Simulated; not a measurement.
Cu Kα1 powder pattern (kinematic, no thermal factors).
| 2θ (°) | relative intensity |
| --- | --- |
| 16.97 | 48 |
| 25.58 | 20 |
| 34.33 | 18 |
| 35.24 | 27 |
| 36.31 | 52 |
| 39.36 | 100 |
| 43.30 | 5 |
| 44.05 | 30 |
| 50.02 | 43 |
| 52.55 | 3 |
| 57.01 | 15 |
| 62.20 | 2 |
| 63.25 | 20 |
| 63.95 | 10 |
| 64.87 | 22 |
| 66.01 | 9 |
| 69.39 | 8 |
| 72.36 | 4 |
| 73.55 | 6 |
| 73.99 | 14 |
| 74.53 | 4 |
| 75.17 | 7 |
| 77.10 | 14 |
| 79.75 | 5 |
| 80.28 | 5 |
| 83.12 | 6 |
| 84.69 | 9 |
| 86.67 | 5 |

The pattern is computed from a structure relaxed with the program, DFT PBE, scalar-relativistic, plane waves, PAW. No spin polarisation. Its elements are Al, Hf, N.

Give the structure.

HfAl$_{3}$N$_{4}$.
Space group P-6m2 (No. 187). a = 2.938 Å, b = 2.938 Å, c = 10.440 Å, α = 90.00°, β = 90.00°, γ = 120.00°
```tsv
atom	site	symmetry	x	y	z
Hf	1e	-6m2	0.6667	0.3333	0.0000
Al	1f	-6m2	0.6667	0.3333	0.5000
Al	2h	3m.	0.3333	0.6667	0.7430
N	2g	3m.	0.0000	0.0000	0.6215
N	2g	3m.	0.0000	0.0000	0.1391
```

A pattern alone doesn't exclude other cells with like lines; this is the one computed.

Another cell of HfAl3N4 relaxed alike, in P-4m2, lies 0.39 eV/atom lower, so this cell isn't the stable form at this level.

The structure comes from a generated guess; another structure or a mixture of phases may lie lower.

Wall time of the runs with 8 atoms in the input, where recorded: PBE cell relaxation (2 runs), 76 s to 1.8 min each; PBE single point, 2.3 min. They ran on one thread of Intel Xeon Platinum 8259CL (Skylake/Cascade Lake). This isn't a like-for-like benchmark. The hosts were shared with other jobs. The program was a development build.
